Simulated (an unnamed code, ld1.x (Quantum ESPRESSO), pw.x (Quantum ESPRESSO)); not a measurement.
## Nd: does the PAW potential hold in the solid?

* Element: Nd
* Generator: ld1.x (Quantum ESPRESSO) 7.5
* Type: PAW
* Functional: PBE
* Relativity: scalar-relativistic
* Frozen core: [Kr] 4d10
* Valence charge: 14
* Reference configuration: 4f4 5s2 5p6 5d0 6s2 6p0
* Partial waves: 5s (bound): rcut 2.35, rcutus 2.65 bohr; 6s (bound): rcut 2.35, rcutus 2.65 bohr; 5p (bound): rcut 2.60, rcutus 3.20 bohr; 6p (bound, empty): rcut 2.60, rcutus 3.20 bohr; 5d (bound, empty): rcut 3.75, rcutus 4.00 bohr; 5d channel at 0.6 Ry: rcut 3.75, rcutus 4.00 bohr; 4f (bound): rcut 1.05, rcutus 1.35 bohr; 4f channel at 2.75 Ry: rcut 1.05, rcutus 1.35 bohr
* Local potential: all-electron potential smoothed inside 1.70 bohr (lloc = -1)
* Core correction: Bessel-smoothed model core, default radius (core density twice the valence density)
* Augmentation charge: BESSEL, radius 1.05 bohr

Atomic tests: configuration tests: test run stopped at test 2 of 7 (negative rho); lowest eigenvalue of the overlap operator: -2.43 (d channel); it is negative, so in a basis up to 400 Ry S is not positive definite.

Crystal test: fcc Nd in pw.x 7.5, no spin, 12³ k-points, Fermi–Dirac smearing 0.01 Ry, cutoffs 145/900 Ry. The lattice is a test structure that the element need not adopt, and mesh and smearing are coarse. Spin polarisation and strong correlation are left out, which matters for this element.

pw.x input:

```
&control
  calculation='scf', prefix='x', pseudo_dir='./', outdir='./tmp', tstress=.true., disk_io='low'
/
&system
  ibrav=0, nat=1, ntyp=1, ecutwfc=145, ecutrho=900, nbnd=15,
  occupations='smearing', smearing='fd', degauss=0.01
/
&electrons
  conv_thr=1e-09, mixing_beta=0.4, electron_maxstep=70
/
ATOMIC_SPECIES
Nd 1.0 Nd.UPF
CELL_PARAMETERS angstrom
  0.00000000 2.29845517 2.29845517
  2.29845517 0.00000000 2.29845517
  2.29845517 2.29845517 0.00000000
ATOMIC_POSITIONS crystal
Nd 0.0000 0.0000 0.0000
K_POINTS automatic
12 12 12 0 0 0
```

```bash
pw.x < Nd.scf.in > Nd.scf.out
```

Task: How does the run end?

Result: Failed (cdiaghg: S matrix not positive definite). The atomic test gives a lowest overlap eigenvalue of -2.43 in the d channel. The largest radius (4.00 bohr) exceeds half the bond length (3.07 bohr), so the spheres overlap, which is one possible source of error among others. The ghost test of this file was not conclusive. Its overlap operator is not positive definite. Atomic configuration tests: test run stopped at test 2 of 7 (negative rho). The logarithmic derivative shows an extra or strongly shifted pseudo pole above the reference energy (s near 1.47 Ry). The log shows:

```
Message from routine setup:
     using ibrav=0 with symmetry is DISCOURAGED, use correct ibrav instead
     lattice parameter (alat)  =       6.1426  a.u.
     unit-cell volume          =     163.8833 (a.u.)^3
     number of electrons       =        14.00
     number of Kohn-Sham states=           15
     kinetic-energy cutoff     =     145.0000  Ry
     charge density cutoff     =     900.0000  Ry
     scf convergence threshold =      1.0E-09
     Exchange-correlation= SLA  PW   PBX  PBC
     number of k points=    72  Fermi-Dirac smearing, width (Ry)=  0.0100
     iteration #  1     ecut=   145.00 Ry     beta= 0.40
     Error in routine cdiaghg (51):
     S matrix not positive definite
```
